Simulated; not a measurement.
SnS: energy less free atoms and pressure against volume per atom

Results calculated with an electronic-structure code, not measured. Periodic Kohn-Sham DFT of a crystal at fixed atoms; pressure and stress are positive in compression; the energy is the free energy less that of spherical unpolarised free atoms; site moments are those in the method's own spheres, positive along +z.

Cell of the first row (space group F-43m, No. 216):
```
SnS
1.0
      0.0000     3.1953     3.1953
      3.1953     0.0000     3.1953
      3.1953     3.1953     0.0000
Sn S
1 1
Direct
  0.00000 0.00000 0.00000
  0.25000 0.25000 0.25000
```

Settings of every row: method all-electron LAPW; functional PBE; relativity scalar; k mesh 10x10x10; filling fermi-dirac; smearing width 0.08 eV; basis error target 0.5 meV/atom; nucleus gaussian.

Atom start moment: 0 on all atoms.

Limits: the cell comes from a prototype or a list of computed structures and needn't be the stable phase.

Limits of some rows: small gap, it may come from the mesh (row 2, 3, 4).

| row | volume per atom (Å³) | energy less free atoms (eV/atom) | pressure (GPa) |
| --- | --- | --- | --- |
| 1 | 32.625 | -4.1211 | 2.401 |
| 2 | 33.995 | -4.1344 | 0.758 |
| 3 | 34.689 | ? | ? |
| 4 | 35.383 | -4.1347 | -0.639 |
| 5 | 36.77 | -4.124 | -1.8 |

Question: what energy less free atoms and pressure should row 3 give?

Worked fit of energy less free atoms. Take u = (V_r/V)^(2/3) − 1 with V_r = 34.689 Å³ an atom, which is twice the finite (Eulerian) strain; such expansions in the strain, on which the Birch-Murnaghan equation of state is built, carry the rest volume and the bulk modulus. The shown rows have u = 0.04174, 0.01356, -0.01312, -0.0381. Least squares give energy less free atoms = −4.13605 + 0.0058 × u + 8.45 × u² eV/atom; a straight line predicts inner rows, each left out in turn, worse (root mean square 0.0085 against 5.2e-05 eV/atom). All shown rows lie on it to the printed digit. Its lowest point lies at u = -0.0003, or V = 34.71 Å³ an atom, and the curvature there gives the bulk modulus at fixed shape and fractions, B = (4/9)(1 + u)² E″(u)/V = 34.6 GPa. The withheld row has u = 0, so the fit gives −4.13605 + 0.0058 × (0) + 8.45 × (0)² = -4.1361 eV/atom.

The calculation gave -4.1361 eV/atom. The fit meets it to the printed digit.

Worked fit of pressure. Take u = (V_r/V)^(2/3) − 1 with V_r = 34.689 Å³ an atom, which is twice the finite (Eulerian) strain; such expansions in the strain, on which the Birch-Murnaghan equation of state is built, carry the rest volume and the bulk modulus. The shown rows have u = 0.04174, 0.01356, -0.01312, -0.0381. Least squares give pressure = 0.0283 + 52.224 × u + 110.91 × u² GPa; a straight line predicts inner rows, each left out in turn, worse (root mean square 0.11 against 0.0026 GPa). The rows lie off it by 0.000, 0.001, -0.001, 0.000. The pressure vanishes at u = -0.0005, or V = 34.72 Å³ an atom, and there the bulk modulus at fixed shape and fractions is B = −V dP/dV = (2/3)(1 + u) dP/du = 34.7 GPa. The withheld row has u = 0, so the fit gives 0.0283 + 52.224 × (0) + 110.91 × (0)² = 0.028 GPa.

The calculation gave 0.027 GPa. The fit lies 0.001 GPa (3.7 % of the value, 0.024 % of the column's range) above it, one unit of the last digit.

Cost: 5 timed runs behind this (inputs of 2 atoms) took 21 to 26 s of wall time each (median 21 s), on one thread (processor not recorded). The program was a development build.
